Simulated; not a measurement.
Method: DFT PBE, scalar-relativistic, plane waves, PAW. All cells share a 420 eV cutoff and Γ-centred k meshes spaced at most about 0.3 Å⁻¹ (about 0.25 or finer for metals, 2π included). Spin is collinear.

Temperature and zero-point effects are left out.

Problem. Which of these relaxed structures of Co₃Si₄Ru is the lowest in energy?
A.
(parallel moments up to 0.4 μB)
Space group P4/mmm (No. 123). a = 2.864 Å, b = 2.864 Å, c = 11.000 Å, α = 90.00°, β = 90.00°, γ = 90.00°
| atom | site | symmetry | x | y | z |
| --- | --- | --- | --- | --- | --- |
| Si | 2h | 4mm | 0.5000 | 0.5000 | 0.8638 |
| Si | 2h | 4mm | 0.5000 | 0.5000 | 0.3782 |
| Ru | 1a | 4/mmm | 0.0000 | 0.0000 | 0.0000 |
| Co | 2g | 4mm | 0.0000 | 0.0000 | 0.7438 |
| Co | 1b | 4/mmm | 0.0000 | 0.0000 | 0.5000 |

B.
(parallel moments up to 0.4 μB)
Space group P4/mmm (No. 123). a = 5.559 Å, b = 5.559 Å, c = 2.929 Å, α = 90.00°, β = 90.00°, γ = 90.00°
| atom | site | symmetry | x | y | z |
| --- | --- | --- | --- | --- | --- |
| Si | 4k | m.2m | 0.2592 | 0.2592 | 0.5000 |
| Ru | 1a | 4/mmm | 0.0000 | 0.0000 | 0.0000 |
| Co | 2f | mmm. | 0.0000 | 0.5000 | 0.0000 |
| Co | 1c | 4/mmm | 0.5000 | 0.5000 | 0.0000 |

C.
(parallel moments up to 0.5 μB)
Space group P4/mmm (No. 123). a = 4.021 Å, b = 4.021 Å, c = 5.621 Å, α = 90.00°, β = 90.00°, γ = 90.00°
```
atom  site  symmetry       x       y       z
  Si    4i      2mm. 0.0000  0.5000  0.2390
  Co    1a     4/mmm  0.0000  0.0000  0.0000
  Co    1c     4/mmm  0.5000  0.5000  0.0000
  Co    1d     4/mmm  0.5000  0.5000  0.5000
  Ru    1b     4/mmm  0.0000  0.0000  0.5000
```

Solution. A. The next of these, B, lies 11 meV/atom higher. Counting Si atoms around Co and Ru (those within 1.25 times the shortest such distance or 1.15 times the sum of covalent radii, 1.27 where that leaves under three): A has Co 8, Ru 8; B has Co 8, Ru 8; C has Co 8, Ru 8. All come from invented guesses.

The k mesh leaves some 4 meV/atom of noise in the energy of each metallic cell. Another magnetic order may lie lower. Cells relaxed within their symmetry can be saddle points. Some candidate types were left out of the draw beforehand, so a known form may be missing.
